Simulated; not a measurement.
The elements of this relaxed trial crystal are hidden behind letters.

```
lattice vectors (Å)
  -2.6350    2.6350    4.8275
   2.6350   -2.6350    4.8275
   2.6350    2.6350   -4.8275
fractional positions
X 0.8034 0.8034 0.0000
X 0.1966 0.1966 0.0000
Z 0.5000 0.5000 0.5000
Z 0.0000 0.5000 0.0000
Z 0.5000 0.0000 0.0000
Z 0.0000 0.0000 0.5000
Z 0.0000 0.0000 0.0000
```

Level of theory: DFT PBE, scalar-relativistic, plane waves, PAW. Settings of the last relaxation (7-atom cell): 420 eV, 8×8×8 k points, Gaussian smearing of 0.02 eV, no spin polarisation.

```
Space group                              : I4/mmm (No. 139)
Conventional cell                        : a = 5.270 Å, c = 9.655 Å
Volume per atom                          : 19.15 Å³
Density                                  : 3.29 g/cm³
Formation energy                         : −2.556 eV/atom
Gap on the 8×8×8 mesh of the 7-atom cell : 1.05 eV
```

Energies are uncorrected and count from the elements' standard states at the same level.

**Question.** X is a d-block element of period 5 and Z is a p-block element of period 2. Which elements are they?

**Answer.** X = Nb, Z = O, so the formula is Nb2O5. Density times volume gives a mean mass of 3.29 × 19.15/1.6605 = 37.9 u per atom, and this set has 38.0 u. Nb has 5 O at 1.90–1.93 Å; O on a site of symmetry 2/m is surrounded by 2 Nb at 1.93 Å; around O on a site of symmetry 4/mmm lie 2 Nb at 1.90 Å. Other sets within the hints have nearly the same mass, so mass alone doesn't settle it; this one was computed.

Kohn–Sham gaps at this level usually fall short of measured ones. A later test with randomly moved atoms led to a structure 71 meV/atom lower, so this end is a saddle point or a shallow minimum.

Wall times with 7 atoms in the input, where recorded: PBE single point, 4.8 s; PBE cell relaxation (3 runs), 16 to 48 s each. They ran on one thread of Arm Neoverse V1. Launch command: `dft run input.yaml --threads 1 --pin off --max-ram 2560MiB --backend cpu --events-out ev --progress --plain --runs-dir out`. The times give a sense of scale, and aren't a controlled comparison. The hosts were shared, so the times are rough. The program was a development build.
